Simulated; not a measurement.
Put CaSi in P-6m2 (No. 187): Ca on 1a; Si on 1d. The guess for CaSi was made by a generator: close-packed layers stacked AB (elements of the layers in order: Ca Si).

These are results of an electronic-structure code, DFT PBE, scalar-relativistic, plane waves, PAW, not measurements. Cutoff 420 eV, Γ-centred mesh, Gaussian smearing, no spin polarisation.

The zero of energy is the elements' standard structures at the same level; no fitted shifts are applied.

Task: Give the relaxed lattice parameters and positions.

Result:

Space group P-6m2 (No. 187). a = 3.539 Å, b = 3.539 Å, c = 4.577 Å, α = 90.00°, β = 90.00°, γ = 120.00°
```tsv
atom	site	symmetry	x	y	z
Ca	1a	-6m2	0.0000	0.0000	0.0000
Si	1d	-6m2	0.3333	0.6667	0.5000
```

Ca is surrounded by 6 Si at 3.07 Å and 6 Ca at 3.54 Å; Si has 6 Ca at 3.07 Å and 6 Si at 3.54 Å. Another local minimum with the same sites may exist.

Task: Where does its energy lie, and is it a metal?

Result: The energy over the elements is −0.02 eV/atom and the gap on the 18×18×12 mesh of the 2-atom cell is 0 eV (a metal). The formation energy is too near zero to say whether this cell lies below the elements.

The last run used Gaussian smearing of 0.10 eV. The k mesh leaves some 4 meV/atom of noise in the energy of each metallic cell. A structure relaxed within its symmetry needn't be a true minimum.

Wall-clock times with 2 atoms in the input, where recorded: PBE single point, 1.7 s; PBE cell relaxation (2 runs), 7 to 68 s each. They ran on one thread of Intel Xeon Platinum 8259CL (Skylake/Cascade Lake). The times give a sense of scale, and aren't a controlled comparison. The hosts were shared with other jobs. The program was a development build.
